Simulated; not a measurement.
## BeOs3: from a trial structure to a relaxed crystal

Method: DFT PBE, scalar-relativistic, plane waves, PAW. Cutoff 420 eV, Γ-centred k mesh, Gaussian smearing, no spin polarisation in the final step.

The start puts BeOs3 on the A15 structure type (Pm-3n, No. 223), with Be in place of Si, Os in place of Cr, at a guessed volume.

```xyz
8
Lattice="4.6182 0.0000 0.0000 0.0000 4.6182 0.0000 0.0000 0.0000 4.6182" Properties=species:S:1:pos:R:3 pbc="T T T"
Be    0.0000    0.0000    0.0000
Be    2.3091    2.3091    2.3091
Os    0.0000    2.3091    1.1546
Os    0.0000    2.3091    3.4637
Os    1.1546    0.0000    2.3091
Os    3.4637    0.0000    2.3091
Os    2.3091    3.4637    0.0000
Os    2.3091    1.1546    0.0000
```

Cell and atoms relax at zero pressure; the relaxation can't lower the symmetry of the start. After a coarse first stage the cell is made exact in the group found at 0.06 Å.

Energies over the elements count from the elements' standard structures at the same level, with no empirical corrections.

Task: Describe the relaxed structure.

Result: It keeps Pm-3n (No. 223). The result has the A15 structure. Conventional cell: a = 4.769 Å. Be is coordinated by 12 Os at 2.67 Å; Os has 2 Os at 2.38 Å, 4 Be at 2.67 Å and 8 Os at 2.92 Å.

```cif
data_structure
_symmetry_space_group_name_H-M 'Pm-3n'
_symmetry_Int_Tables_number 223
_cell_length_a 4.7692
_cell_length_b 4.7692
_cell_length_c 4.7692
_cell_angle_alpha 90.000
_cell_angle_beta 90.000
_cell_angle_gamma 90.000
_cell_volume 108.48
loop_
_atom_site_label
_atom_site_type_symbol
_atom_site_symmetry_multiplicity
_atom_site_Wyckoff_symbol
_atom_site_fract_x
_atom_site_fract_y
_atom_site_fract_z
_atom_site_occupancy
Be1 Be 2 a 0.00000 0.00000 0.00000 1
Os1 Os 6 c 0.00000 0.50000 0.25000 1
```

Task: What are its volume, energy, density and gap?

Result: The volume per atom is 13.56 Å³. The density is 17.75 g/cm³ and the energy over the elements is 0.56 eV/atom. The gap on the 8×8×8 mesh is 0 eV (a metal).

The final run used a 8×8×8 mesh on its 8-atom cell and 0.10 eV smearing. The k mesh leaves about 4 meV/atom of noise in metals. Spin–orbit coupling is left out. Symmetry constrained the relaxation, so the result can be a saddle point. The steps took roughly 60 core-seconds in all.

Cost: 3 runs of about 1 core-minutes in all, on Arm Neoverse V2 (shared hosts).